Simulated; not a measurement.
KH, CsCl type, relaxed with r2SCAN, was run in a PAW code under altered settings. All numbers are computed, without spin polarisation but where a row says otherwise.

```
K H
1.0
     3.36441    0.00000    0.00000
     0.00000    3.36441    0.00000
     0.00000    0.00000    3.36441
K H
1 1
Direct
  0.00000 0.00000 0.00000
  0.50000 0.50000 0.50000
```

The base run's other keys:
```yaml
kpoints:
  mp_grid: { grid: [4, 4, 4] }
hamiltonian:
  xc: hse06
scf:
  occupations: { method: fixed }
  n_extra_bands: 4
```

It takes 10 iterations with 739 plane waves at 420 eV and 10 k points, and leaves a mean stress of +0.42 GPa. The gap over this mesh is 3.197 eV.

Outcomes, with energy and stress as changes against the base:

| setting | outcome | ΔF (meV/atom) | Δ mean stress (GPa) | gap on the mesh (eV) | iterations |
| --- | --- | --- | --- | --- | --- |
| PBE hybrid, exx coeff 0.2, omega 0.3 1/Å | converged | – | +0.1 | 2.837 | 9 |
| PBE hybrid, exx coeff 0.1, unscreened | converged | – | +0.2 | 2.901 | 9 |
| PBE hybrid, exx coeff 0.3, omega 0.2078 1/Å | converged | – | -0.1 | 3.394 | 10 |
| PBE hybrid, exx coeff 0.75, unscreened | converged | – | -0.7 | 7.398 | 15 |
| basis.ecutwfc: 0 | refused | – | – | – | – |
| basis.ecutwfc: 750 | converged | -0.8 | 0.0 | 3.197 | 9 |

A dash marks a value that wasn't obtained or can't be compared. Stress is positive in compression.

- PBE hybrid, exx coeff 0.2, omega 0.3 1/Å. That is 20 % exact exchange, screened with ω = 0.3 1/Å, against HSE06's 25 % screened at 0.208 1/Å. The mean stress moves by +0.1 GPa and the gap on the mesh by -0.359 eV (to 2.837). Totals of different functionals aren't comparable.
- PBE hybrid, exx coeff 0.1, unscreened. That is 10 % exact exchange, at all ranges, against HSE06's 25 % screened at 0.208 1/Å. The mean stress moves by +0.2 GPa and the gap on the mesh by -0.296 eV (to 2.901). Totals of different functionals aren't comparable.
- PBE hybrid, exx coeff 0.3, omega 0.2078 1/Å. That is 30 % exact exchange, screened with ω = 0.2078 1/Å, against HSE06's 25 % screened at 0.208 1/Å. The mean stress moves by -0.1 GPa and the gap on the mesh by +0.197 eV (to 3.394). Totals of different functionals aren't comparable.
- PBE hybrid, exx coeff 0.75, unscreened. That is 75 % exact exchange, at all ranges, against HSE06's 25 % screened at 0.208 1/Å. The mean stress moves by -0.7 GPa and the gap on the mesh by +4.201 eV (to 7.398). Totals of different functionals aren't comparable.
- basis.ecutwfc: 0. It is rejected at once. Error: invalid value for `basis.ecutwfc`: must be finite and > 0; got 0 eV

Within 1 meV an atom, 0.1 GPa and 0.005 eV of the base stay: basis.ecutwfc: 750.

The stress of a hybrid is loosely converged in these runs.

The meshes of the hybrids are coarse, so their gaps aren't converged to the digits shown.

Time and hardware: 6 of the runs behind this (inputs of 2 atoms) took 8.7 to 20 s of wall time each (median 9.4 s), on 4 threads (processor not recorded). Of these: HSE06 single point, 9 s. Launch command: `dft run input.yaml --threads 4 --pin off --max-ram 3686MiB --backend cpu --events-out ev --progress --plain --runs-dir out`. The program was a development build.
